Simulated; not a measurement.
# ZrOSe (Janus 1T monolayer) under strain

ZrOSe (Janus 1T monolayer), relaxed with r2SCAN. In-plane lattice: a = 3.486 Å, b = 3.486 Å, γ = 120.0°; thickness between the outer nuclei 2.53 Å. Around Zr lie 3 O at 2.16 Å and 3 Se at 2.67 Å; around O lie 3 Zr at 2.16 Å; around Se lie 3 Zr at 2.67 Å.

The axes x, y and z are those of this cell:
```
Zr O Se
1.0
     3.48623    0.00000    0.00000
    -1.74312    3.01916    0.00000
     0.00000    0.00000   30.04836
Zr O Se
1 1 1
Direct
  0.00000 0.00000 0.31021
  0.33333 0.66667 0.33629
  0.66667 0.33333 0.25205
```
Two periodic directions, a and b.

Unstrained: PBE gives an indirect gap of 1.081 eV, from Γ to Γ–M (0.64 of the way from Γ); the least direct gap is 1.362 eV at Γ. The r2SCAN gap is indirect, 1.382 eV (Γ to Γ–M (0.64 of the way from Γ)), below the direct gap of 1.658 eV at Γ. HSE06 gives an indirect gap of 1.851 eV, from Γ to Γ–M (0.67 of the way from Γ); the least direct gap is 2.171 eV at Γ. Meshes: PBE 12×12×1, r2SCAN 12×12×1, HSE06 6×6×1. Strains are changes of length per length. After each strain the atoms were relaxed again with r2SCAN within the symmetry that the strain leaves, so tilts or polar shifts that break it weren't tested; points keep the names that they have in the unstrained zone. The calculation is spin-unpolarised, and the structure need not be a phase that has been made.

Changes of the least gap in eV (an overlap counts as a negative gap):

| strain | area change (%) | space group | PBE | r2SCAN | HSE06 | energy rise, r2SCAN (meV/atom) |
| --- | --- | --- | --- | --- | --- | --- |
| uniaxial -5.0 % along x | -5.0 | – | -0.670 | -0.710 | – | 36.6 |
| uniaxial +4.0 % along y | +4.0 | – | +0.039 | +0.036 | – | 20.3 |
| in-plane biaxial +2.0 % | +4.0 | – | +0.209 | +0.217 | – | 13.2 |
| in-plane biaxial +1.0 % | +2.0 | – | +0.112 | +0.116 | – | 3.4 |

Uniaxial -5.0 % along x, other directions held. r2SCAN: the gap goes from 1.382 to 0.672 eV (-0.710 eV); the edges go from Γ → Γ–M (0.64) to Γ → Γ–M (0.68). Stress change with r2SCAN, compression positive: xx +6.97, yy +1.80 N/m.

Uniaxial +4.0 % along y, other directions held. r2SCAN: the gap goes from 1.382 to 1.418 eV (+0.036 eV); the edges go from Γ → Γ–M (0.64) to Γ → Γ–M (0.55). Stress change with r2SCAN, compression positive: xx -1.13, yy -4.46 N/m.

In-plane biaxial +2.0 %. r2SCAN: the gap goes from 1.382 to 1.599 eV (+0.217 eV); the edges go from Γ → Γ–M (0.64) to Γ → Γ–M (0.55). Stress change with r2SCAN, compression positive: xx -2.89, yy -2.89 N/m.

In-plane biaxial +1.0 %. r2SCAN: the gap goes from 1.382 to 1.498 eV (+0.116 eV); the edges go from Γ → Γ–M (0.64) to Γ → Γ–M (0.60). Stress change with r2SCAN, compression positive: xx -1.50, yy -1.50 N/m.

Spin-orbit coupling is left out.

Where an edge lies off the special points, it is a point of the mesh or the k point where a search put PBE's edge or least direct gap, reused for the other functionals, whose own edges may lie a little apart.

The meshes of the hybrids are coarse, so their gaps aren't converged to the digits shown.

For some runs the program warns that the potential is rough where the density is thin, which bears on empty states near the vacuum.

Wall times with 3 atoms in the input: PBE single point (5 runs), 5.1 to 12 s each; r2SCAN single point (5 runs), 12 to 25 s each; HSE06 single point, 1.9 min. They ran on 4 threads of Arm Neoverse V1. Launch command: `dft run input.yaml --threads 4 --pin off --max-ram 5529MiB --backend cpu --events-out ev --progress --plain --runs-dir out`. This isn't a like-for-like benchmark. The hosts were shared with other jobs. The program was a development build.
